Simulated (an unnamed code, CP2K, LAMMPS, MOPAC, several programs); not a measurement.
Energy against volume for Cd₂TeSe as one 4-atom ordering (P3m1) on the wurtzite lattice, at fixed shape and fractional coordinates, computed by several methods (PBE and r2SCAN, where shown, with plane waves in the unnamed code); the cell shown is that of r2SCAN. With free coordinates or axes held, a curve is too stiff, and on another method's shape its minimum isn't the method's own volume. It is trigonal, P3m1 (No. 156); a = 4.489 Å, c = 7.341 Å in the conventional setting, 32.03 Å³ an atom. Se is surrounded by 4 Cd at 2.66–2.71 Å; Te is surrounded by 4 Cd at 2.80–2.84 Å; Cd is surrounded by 1 Se at 2.66 Å and 3 Te at 2.80 Å; Cd is surrounded by 3 Se at 2.71 Å and 1 Te at 2.84 Å. (Calculated; spin-unpolarised; the phase may be known or hypothetical.) Energies count from each curve's lowest point; fits are third-order Birch-Murnaghan.

```
Se Te Cd
1.0
     4.48897    0.00000    0.00000
    -2.24448    3.88756    0.00000
     0.00000    0.00000    7.34109
Se Te Cd
1 1 2
Direct
  0.66667 0.33333 0.00298
  0.33333 0.66667 0.49673
  0.66667 0.33333 0.64099
  0.33333 0.66667 0.10930
```

Task: CdTeSe.bop.table (LAMMPS), on the shape of its own relaxed cell, gives

| V (Å³/atom) | E (meV/atom) |
| --- | --- |
| 28.830 | 15.17 |
| 29.751 | 3.53 |
| 30.671 | 0.00 |
| 31.591 | 3.76 |
| 32.511 | 13.95 |

What equilibrium volume and bulk modulus follow?

Result: V₀ = 30.64 Å³ an atom and B₀ = 42 GPa.

Task: PM7 (MOPAC), on the shape of the cell shown, as a cluster of 72 atoms at the zone centre, gives
```csv
V (Å³/atom),E (meV/atom)
28.184,166.46
30.106,22.62
32.028,0.00
33.949,61.01
35.871,179.88
```
What equilibrium volume and bulk modulus follow?

Result: V₀ = 31.49 Å³ an atom and B₀ = 125 GPa.

r2SCAN, on the shape of its own relaxed cell:

| V (Å³/atom) | E (meV/atom) |
| --- | --- |
| 30.106 | 17.65 |
| 31.067 | 4.02 |
| 32.028 | 0.00 |
| 32.988 | 4.11 |
| 33.949 | 15.08 |

V₀ = 32.00 Å³ an atom and B₀ = 45 GPa.

PBE/SZV (CP2K), on the shape of the cell shown:
```tsv
V (Å³/atom)	E (meV/atom)
28.184	217.42
30.106	93.76
32.028	26.56
33.949	0.00
35.871	3.09
```
V₀ = 34.65 Å³ an atom and B₀ = 39 GPa.

Task: PBE, on the shape of its own relaxed cell, gives
```tsv
V (Å³/atom)	E (meV/atom)
30.979	16.21
31.968	3.78
32.957	0.00
33.945	3.50
34.934	13.15
```
What equilibrium volume and bulk modulus follow?

Result: V₀ = 32.95 Å³ an atom and B₀ = 39 GPa.

Wall-clock times, where recorded: PBE single point in the unnamed code (5 runs, 4 atoms), 6.1 to 6.8 s each on 2 threads; r2SCAN single point in the unnamed code (5 runs, 4 atoms), 12 to 15 s each on 2 threads. They ran on Arm Neoverse V1. The times give a sense of scale, and aren't a controlled comparison. The hosts were shared, and the unnamed code was a development build.
